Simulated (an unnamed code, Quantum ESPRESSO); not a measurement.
# Work function of Y(0001), 4 layers, one monolayer of B on top sites, part 4 of 6

How much energy does it take to lift an electron out of Y(0001), 4 layers, one monolayer of B on top sites, and how far do the settings matter?

Quantum ESPRESSO 7.5; plane-wave DFT, PBE, GBRV ultrasoft pseudopotentials; geometry and cross-check by the unnamed code with PAW datasets.

So far. Step 8 (Ground state: open boundaries by the effective …): The upper level is 5.116 eV against 5.106 eV from the periodic run.

**9. Self-consistent run: revPBE, GBRV ultrasoft**

The geometry stays; functional or pseudopotentials change.

Level of this step: plane-wave DFT, revPBE, GBRV ultrasoft pseudopotentials made under PBE (Quantum ESPRESSO 7.5). input_dft overrides the functional of the files.

Contents of gbrv-revpbe.in:

```
&control
  prefix = 'gbrv-revpbe'
  outdir = './out'
  pseudo_dir = './pseudo'
  calculation = 'scf'
  tprnfor = .true.
/
&system
  ibrav = 0
  nat = 5
  ntyp = 2
  ecutwfc = 40
  ecutrho = 200
  input_dft = 'revpbe'
  occupations = 'smearing'
  smearing = 'mv'
  degauss = 0.02
  assume_isolated = 'esm'
  esm_bc = 'bc1'
/
&electrons
  conv_thr = 1e-07
  mixing_beta = 0.4
  electron_maxstep = 120
  mixing_mode = 'local-TF'
/
ATOMIC_SPECIES
  Y   88.9058  y_pbe_v1.4.uspp.F.UPF
  B   10.8100  b_pbe_v1.4.uspp.F.UPF
CELL_PARAMETERS angstrom
  3.64999999999238 0.00000000000000 0.00000000000000
  1.82499999999619 3.16099272380660 0.00000000000000
  0.00000000000000 0.00000000000000 27.60122500000000
ATOMIC_POSITIONS crystal
  Y   0.666666666667 0.666666666667 -0.199369660815
  Y   0.000000000000 0.000000000000 -0.095494742215
  Y   0.666666666667 0.666666666667 0.008904831812
  Y   0.000000000000 0.000000000000 0.110089632885
  B   0.000000000000 0.000000000000 0.199369660815
K_POINTS automatic
  6 6 1 0 0 0
```

The run is started by

```
> OMP_NUM_THREADS=1 mpirun -n 2 pw.x -nk 2 -in gbrv-revpbe.in > gbrv-revpbe.out
```

The log of the run:

```text
[banner, memory and clock lines left out]
Program PWSCF v.7.5 starts
[citation notice left out]

[...]
Message from routine setup:
[...]
bravais-lattice index     =            0
     lattice parameter (alat)  =       6.8975  a.u.
     unit-cell volume          =    2149.0243 (a.u.)^3
     number of atoms/cell      =            5
     number of atomic types    =            2
     number of electrons       =        47.00
     number of Kohn-Sham states=           29
     kinetic-energy cutoff     =      40.0000  Ry
     charge density cutoff     =     200.0000  Ry
     scf convergence threshold =      1.0E-07
     mixing beta               =       0.4000
     number of iterations used =            8  local-TF  mixing
     Exchange-correlation= REVPBE
                           (   1   4   4   4   0   0   0)

     Effective Screening Medium Method
     Boundary Conditions: Vacuum-Slab-Vacuum
     total charge in unit cell        =   0.0000
     grid points for fit at edges     =        4

[...]
PseudoPot. # 1 for Y  read from file:
     ./pseudo/y_pbe_v1.4.uspp.F.UPF
     Pseudo is Ultrasoft + core correction, Zval = 11.0
     Generated by new atomic code, or converted to UPF format
     Using radial grid of  885 points,  6 beta functions with:
                l(1) =   0
                l(2) =   0
                l(3) =   1
                l(4) =   1
                l(5) =   2
                l(6) =   2
     Q(r) pseudized with  8 coefficients,  rinner =    1.200   1.200   1.200
                                                       1.200   1.200

     PseudoPot. # 2 for B  read from file:
     ./pseudo/b_pbe_v1.4.uspp.F.UPF
     Pseudo is Ultrasoft + core correction, Zval =  3.0
     Generated by new atomic code, or converted to UPF format
     Using radial grid of  781 points,  4 beta functions with:
                l(1) =   0
                l(2) =   0
                l(3) =   1
                l(4) =   1
     Q(r) pseudized with  8 coefficients,  rinner =    1.100   1.100   1.100

     atomic species   valence    mass     pseudopotential
     Y                11.00    88.90580     Y ( 1.00)
     B                 3.00    10.81000     B ( 1.00)

      6 Sym. Ops. (no inversion) found

[...]
number of k points=     7  Marzari-Vanderbilt smearing, width (Ry)=  0.0200
[...]
Dense  grid:   102583 G-vectors     FFT dimensions: (  32,  32, 240)

     Smooth grid:    73219 G-vectors     FFT dimensions: (  27,  27, 216)

     Initial potential from superposition of free atoms

     starting charge      46.9818, renormalised to      47.0000

     negative rho (up, down):  3.575E-04 0.000E+00
     Starting wfcs are   56 randomized atomic wfcs

     Self-consistent Calculation

     iteration #  1     ecut=    40.00 Ry     beta= 0.40
     Davidson diagonalization with overlap
     ethr =  1.00E-02,  avg # of iterations =  1.0

     negative rho (up, down):  9.650E-07 0.000E+00

     total energy              =    -377.37194728 Ry
     estimated scf accuracy    <       1.73588305 Ry

     iteration #  2     ecut=    40.00 Ry     beta= 0.40
[...]
total energy              =    -377.35468235 Ry
     estimated scf accuracy    <       0.67126531 Ry

     iteration #  3     ecut=    40.00 Ry     beta= 0.40
[...]
total energy              =    -377.33831379 Ry
     estimated scf accuracy    <       0.21004639 Ry

     iteration #  4     ecut=    40.00 Ry     beta= 0.40
[...]
c_bands:  2 eigenvalues not converged
     c_bands:  1 eigenvalues not converged
[...]
total energy              =    -377.41543835 Ry
     estimated scf accuracy    <       1.96005612 Ry

     iteration #  5     ecut=    40.00 Ry     beta= 0.40
[...]
total energy              =    -377.39905329 Ry
     estimated scf accuracy    <       1.59765450 Ry

     iteration #  6     ecut=    40.00 Ry     beta= 0.40
[...]
total energy              =    -377.40784068 Ry
     estimated scf accuracy    <       0.28418294 Ry

[...]
iteration # 36     ecut=    40.00 Ry     beta= 0.40
[...]
negative rho (up, down):  2.905E-04 0.000E+00

[...]
total energy              =    -377.42289587 Ry
     estimated scf accuracy    <       0.00000532 Ry

     iteration # 37     ecut=    40.00 Ry     beta= 0.40
[...]
negative rho (up, down):  2.885E-04 0.000E+00

[...]
total energy              =    -377.42289490 Ry
     estimated scf accuracy    <       0.00000042 Ry

     iteration # 38     ecut=    40.00 Ry     beta= 0.40
[...]
negative rho (up, down):  2.736E-04 0.000E+00

[...]
total energy              =    -377.42290426 Ry
     estimated scf accuracy    <       0.00000015 Ry

     iteration # 39     ecut=    40.00 Ry     beta= 0.40
[...]
negative rho (up, down):  2.472E-04 0.000E+00

[...]
End of self-consistent calculation

          k = 0.0000 0.0000 0.0000 (  9063 PWs)   bands (ev):

   -47.3473 -46.8055 -46.7608 -46.7006 -27.4173 -27.1081 -27.1081 -26.9843
   -26.7586 -26.6020 -26.6020 -26.5648 -26.5648 -26.5491 -26.5170 -26.5170
   -10.1315  -8.4342  -7.6713  -6.7064  -6.0063  -4.3062  -3.9671  -3.3238
    -2.8537  -2.5359  -2.5337  -2.4078  -2.4071

          k = 0.0000 0.1925 0.0000 (  9124 PWs)   bands (ev):

   -47.3388 -46.7957 -46.7521 -46.6938 -27.3998 -27.2017 -27.1293 -26.9565
   -26.7780 -26.6832 -26.6594 -26.6277 -26.5918 -26.5873 -26.5424 -26.5320
    -9.8657  -7.8942  -7.1652  -6.2167  -5.4982  -4.2096  -3.9883  -3.6951
    -3.3087  -3.1986  -2.9831  -2.7921  -2.3595

[...]
the Fermi energy is    -4.1202 ev

!    total energy              =    -377.42291755 Ry
     estimated scf accuracy    <       0.00000010 Ry
     smearing contrib. (-TS)   =      -0.00361399 Ry
     internal energy E=F+TS    =    -377.41930356 Ry

     The total energy is F=E-TS. E is the sum of the following terms:
     one-electron contribution =    5092.87165026 Ry
     hartree contribution      =   -2557.58913019 Ry
     xc contribution           =    -111.92645420 Ry
     ewald contribution        =   -2800.77536943 Ry

     convergence has been achieved in  39 iterations

     negative rho (up, down):  2.472E-04 0.000E+00

     Forces acting on atoms (cartesian axes, Ry/au):

     atom    1 type  1   force =     0.00000000    0.00000000    0.00309134
     atom    2 type  1   force =     0.00000000    0.00000000   -0.00468247
     atom    3 type  1   force =     0.00000000    0.00000000    0.00004982
     atom    4 type  1   force =     0.00000000    0.00000000    0.00161881
     atom    5 type  2   force =     0.00000000    0.00000000    0.00099556

     Total force =     0.005924     Total SCF correction =     0.001568
     SCF correction compared to forces is large: reduce conv_thr to get better values

[...]
```

Numbers from this step:

| Quantity | Value |
| --- | --- |
| free energy | -5135.1004 eV |
| Fermi energy | -4.120 eV |
| vacuum line at the lower end of the cell, over the Fermi level | 3.193 eV |
| vacuum line at the upper end of the cell, over the Fermi level | 5.048 eV |

The potential energy, planar mean oscillates, so the rows of the table below give means over windows of 2.88 Å about each position, cut where the curve ends. Its maxima inside the range that stand out by 2 % of the span (Å: eV): -4.0: 0.879, -1.1: 0.712, 1.6: 0.522, 4.6: 2.55. Its minima: -5.5: -20.5, -2.6: -20.1, 0.2: -20.0, 3.0: -20.0, 5.5: -3.25.

Electrostatic potential energy of an electron; zero at the Fermi level. The potential energy, planar mean by z; means over each step:

```csv
z (Å),"potential energy, planar mean (eV)"
-12.36,3.19
-9.48,3.14
-6.60,-5.40
-3.72,-7.42
-0.84,-7.40
2.04,-7.85
4.92,-0.835
7.80,4.82
10.68,5.05
13.56,5.05
```

The upper face goes from 5.116 eV (PBE, GBRV) to 5.048 eV, a change of -0.068 eV.

**10. SCF with pw.x: LDA, PseudoDojo norm-conserving**

Level of this step: plane-wave DFT, LDA, PseudoDojo norm-conserving pseudopotentials (Quantum ESPRESSO 7.5).

dojo-lda.in is the input of step 9 with these lines changed:

```diff
@@ -1,3 +1,3 @@
 &control
-  prefix = 'gbrv-revpbe'
+  prefix = 'dojo-lda'
   outdir = './out'
@@ -11,5 +11,4 @@
   ntyp = 2
-  ecutwfc = 40
-  ecutrho = 200
-  input_dft = 'revpbe'
+  ecutwfc = 68
+  ecutrho = 272
   occupations = 'smearing'
@@ -27,4 +26,4 @@
 ATOMIC_SPECIES
-  Y   88.9058  y_pbe_v1.4.uspp.F.UPF
-  B   10.8100  b_pbe_v1.4.uspp.F.UPF
+  Y   88.9058  Y.dojo-sr-lda-0.4.1-standard.upf
+  B   10.8100  B.dojo-sr-lda-0.4.1-standard.upf
 CELL_PARAMETERS angstrom
```

The run is started by

```
> OMP_NUM_THREADS=1 mpirun -n 2 pw.x -nk 2 -in dojo-lda.in > dojo-lda.out
```

The log of the run:

```text
[banner, memory and clock lines left out]
Program PWSCF v.7.5 starts
[citation notice left out]

[...]
Message from routine setup:
[...]
bravais-lattice index     =            0
     lattice parameter (alat)  =       6.8975  a.u.
     unit-cell volume          =    2149.0243 (a.u.)^3
     number of atoms/cell      =            5
     number of atomic types    =            2
     number of electrons       =        47.00
     number of Kohn-Sham states=           29
     kinetic-energy cutoff     =      68.0000  Ry
     charge density cutoff     =     272.0000  Ry
     scf convergence threshold =      1.0E-07
     mixing beta               =       0.4000
     number of iterations used =            8  local-TF  mixing
     Exchange-correlation= SLA  PW   NOGX NOGC
                           (   1   4   0   0   0   0   0)

     Effective Screening Medium Method
     Boundary Conditions: Vacuum-Slab-Vacuum
     total charge in unit cell        =   0.0000
     grid points for fit at edges     =        4

[...]
PseudoPot. # 1 for Y  read from file:
     ./pseudo/Y.dojo-sr-lda-0.4.1-standard.upf
     Pseudo is Norm-conserving + core correction, Zval = 11.0
     Generated using ONCVPSP code by D. R. Hamann
     Using radial grid of 1724 points,  6 beta functions with:
                l(1) =   0
                l(2) =   0
                l(3) =   1
                l(4) =   1
                l(5) =   2
                l(6) =   2

     PseudoPot. # 2 for B  read from file:
     ./pseudo/B.dojo-sr-lda-0.4.1-standard.upf
     Pseudo is Norm-conserving + core correction, Zval =  3.0
     Generated using ONCVPSP code by D. R. Hamann
     Using radial grid of 1498 points,  4 beta functions with:
                l(1) =   0
                l(2) =   0
                l(3) =   1
                l(4) =   1

     atomic species   valence    mass     pseudopotential
     Y                11.00    88.90580     Y ( 1.00)
     B                 3.00    10.81000     B ( 1.00)

      6 Sym. Ops. (no inversion) found

[...]
number of k points=     7  Marzari-Vanderbilt smearing, width (Ry)=  0.0200
[...]
Dense  grid:   162525 G-vectors     FFT dimensions: (  40,  40, 288)

     Initial potential from superposition of free atoms

     starting charge      46.9846, renormalised to      47.0000

     negative rho (up, down):  6.098E-05 0.000E+00
     Starting wfcs are   44 randomized atomic wfcs

     Self-consistent Calculation

     iteration #  1     ecut=    68.00 Ry     beta= 0.40
     Davidson diagonalization with overlap
     ethr =  1.00E-02,  avg # of iterations =  1.0

     total energy              =    -332.15115553 Ry
     estimated scf accuracy    <       1.00858097 Ry

     iteration #  2     ecut=    68.00 Ry     beta= 0.40
[...]
total energy              =    -332.15943609 Ry
     estimated scf accuracy    <       0.37366219 Ry

     iteration #  3     ecut=    68.00 Ry     beta= 0.40
[...]
total energy              =    -332.26721363 Ry
     estimated scf accuracy    <       0.25260714 Ry

     iteration #  4     ecut=    68.00 Ry     beta= 0.40
[...]
total energy              =    -332.28789808 Ry
     estimated scf accuracy    <       0.23031701 Ry

     iteration #  5     ecut=    68.00 Ry     beta= 0.40
[...]
total energy              =    -332.25841702 Ry
     estimated scf accuracy    <       0.20989558 Ry

     iteration #  6     ecut=    68.00 Ry     beta= 0.40
[...]
total energy              =    -332.27646897 Ry
     estimated scf accuracy    <       0.02993731 Ry

[...]
iteration # 42     ecut=    68.00 Ry     beta= 0.40
[...]
negative rho (up, down):  3.326E-07 0.000E+00

[...]
total energy              =    -332.32312214 Ry
     estimated scf accuracy    <       0.00000022 Ry

     iteration # 43     ecut=    68.00 Ry     beta= 0.40
[...]
negative rho (up, down):  1.251E-05 0.000E+00

[...]
total energy              =    -332.32311929 Ry
     estimated scf accuracy    <       0.00000018 Ry

     iteration # 44     ecut=    68.00 Ry     beta= 0.40
[...]
negative rho (up, down):  6.524E-06 0.000E+00

[...]
total energy              =    -332.32312051 Ry
     estimated scf accuracy    <       0.00000015 Ry

     iteration # 45     ecut=    68.00 Ry     beta= 0.40
[...]
End of self-consistent calculation

          k = 0.0000 0.0000 0.0000 ( 20231 PWs)   bands (ev):

   -47.4292 -46.9002 -46.8605 -46.7883 -27.5349 -27.2317 -27.2317 -27.1336
   -26.8955 -26.7387 -26.7387 -26.6993 -26.6993 -26.6856 -26.6465 -26.6465
   -10.2700  -8.6961  -7.9281  -6.9694  -6.2947  -4.5762  -4.2358  -3.5411
    -3.1289  -2.8621  -2.8591  -2.7436  -2.7431

          k = 0.0000 0.1925 0.0000 ( 20296 PWs)   bands (ev):

   -47.4206 -46.8898 -46.8523 -46.7811 -27.5166 -27.3283 -27.2536 -27.1053
   -26.9181 -26.8199 -26.7933 -26.7656 -26.7280 -26.7214 -26.6776 -26.6628
    -9.9958  -8.1522  -7.4177  -6.4721  -5.7760  -4.4745  -4.2431  -3.9493
    -3.6057  -3.4995  -3.2886  -3.1043  -2.4559

[...]
the Fermi energy is    -4.3814 ev

!    total energy              =    -332.32312244 Ry
     estimated scf accuracy    <       0.00000004 Ry
     smearing contrib. (-TS)   =      -0.00383925 Ry
     internal energy E=F+TS    =    -332.31928318 Ry

     The total energy is F=E-TS. E is the sum of the following terms:
     one-electron contribution =    5090.70082911 Ry
     hartree contribution      =   -2557.27587705 Ry
     xc contribution           =     -64.96886582 Ry
     ewald contribution        =   -2800.77536943 Ry

     convergence has been achieved in  45 iterations

     Forces acting on atoms (cartesian axes, Ry/au):

     atom    1 type  1   force =     0.00000000    0.00000000    0.01675569
     atom    2 type  1   force =     0.00000000    0.00000000   -0.00650723
     atom    3 type  1   force =     0.00000000    0.00000000    0.00045723
     atom    4 type  1   force =     0.00000000    0.00000000    0.00026135
     atom    5 type  2   force =     0.00000000    0.00000000   -0.01113385

     Total force =     0.021150     Total SCF correction =     0.000654

[...]
```

This step gave:

| Quantity | Value |
| --- | --- |
| free energy | -4521.4864 eV |
| Fermi energy | -4.381 eV |
| vacuum line at the lower end of the cell, over the Fermi level | 3.447 eV |
| vacuum line at the upper end of the cell, over the Fermi level | 5.316 eV |

The potential energy, planar mean oscillates, so the rows of the table below give means over windows of 2.88 Å about each position, cut where the curve ends. Its maxima inside the range that stand out by 2 % of the span (Å: eV): -4.0: 1.18, -1.1: 1.000, 1.6: 0.817, 4.6: 2.81. Its minima: -5.5: -20.1, -2.6: -19.7, 0.3: -19.7, 3.1: -19.8, 5.6: -2.91.

Electrostatic potential energy of an electron; zero at the Fermi level. The potential energy, planar mean by z; means over each step:

```csv
z (Å),"potential energy, planar mean (eV)"
-12.36,3.45
-9.48,3.40
-6.60,-4.96
-3.72,-6.89
-0.84,-6.89
2.04,-7.31
4.92,-0.458
7.80,5.08
10.68,5.32
13.56,5.32
```

The upper face goes from 5.116 eV (PBE, GBRV) to 5.316 eV, a change of +0.199 eV.

[end of part 4 of 6]

[Logs are printed without paths, hosts, clocks, repeated set-up lines and the standing remarks that a program may print on its own settings, such as how far it seeks lower states.]

[Hosts, paths, dates, database ids (printed as entryN), source tags and the programs' standing remarks are cut or masked in the printed files.]

[Maps of the electrostatic potential energy from the unnamed code leave out the sawtooth potential of an applied field or a dipole correction, so their vacuum need not be flat; planar profiles and work functions include it.]
